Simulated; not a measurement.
**Property card for HfS₂**

Theory: DFT PBE+D3(BJ), scalar-relativistic, plane waves, PAW.

Plane waves to 420 eV, a k mesh through Γ of 10×10×4 on the computed 6-atom cell and Gaussian smearing (0.02 eV); no spin polarisation.

The structure is relaxed at this level of theory with its symmetry kept, and needn't be the ground state of this composition.

```
CELL_PARAMETERS angstrom
3.12590 -1.80454 0.00289
3.12590 1.80454 0.00289
-2.15565 0.00000 11.68901
ATOMIC_POSITIONS crystal
Hf 0.50000 0.50000 0.50000
Hf 0.00000 0.00000 0.00000
S 0.20930 0.20930 0.62434
S 0.79070 0.79070 0.37566
S 0.37611 0.37611 0.12437
S 0.62389 0.62389 0.87563
```

- Space group: C2/m (No. 12)
- Volume per atom: 21.98 Å³
- Kohn–Sham band gap: 0.96 eV, indirect from (-0.042, 0.042, 0.000) to Y2 (the valley at L2 lies within 0.03 eV, so the order isn't resolved)
- Orbital (Löwdin) character of the top 1 eV of the valence band: S 3p 91 %
- Orbital (Löwdin) character of the lowest 1 eV of the conduction band: Hf 5d 73 %, S 3p 19 %, unprojected 4 %
- Electron masses at the edge by direction of the standard setting (m_e; one valley, along these axes only; no spin-orbit coupling): x: 1.6; y: 0.21; z: 4.0
- Hole masses at the edge by direction of the standard setting (m_e; one valley, along these axes only; no spin-orbit coupling): x: 4.9; y: 2.2; z: 0.28
- Bader charge by site (e): Hf (1 in the cell) 2.13, Hf (1 in the cell) 2.13, S (2 in the cell) -1.06, S (2 in the cell) -1.07

Spin-orbit coupling is left out, which matters for the bands of heavy elements.

The cell was found from a structure generator's guess, not taken from experiment. Kohn–Sham gaps at this level usually fall short of measured ones. Löwdin shares on free-atom orbitals overweight diffuse shells in the empty bands.

Wall times with 6 atoms in the input, where recorded: PBE+D3(BJ) cell relaxation, 4 min; PBE+D3(BJ) single point, 4.8 min. They ran on one thread of Intel Xeon at 2.7 GHz. Launch command: `dft run input.yaml --threads 1 --pin off --max-ram 2560MiB --backend cpu --events-out ev --progress --plain --runs-dir out`. This isn't a like-for-like benchmark. The hosts were shared, so the times are rough. The program was a development build.
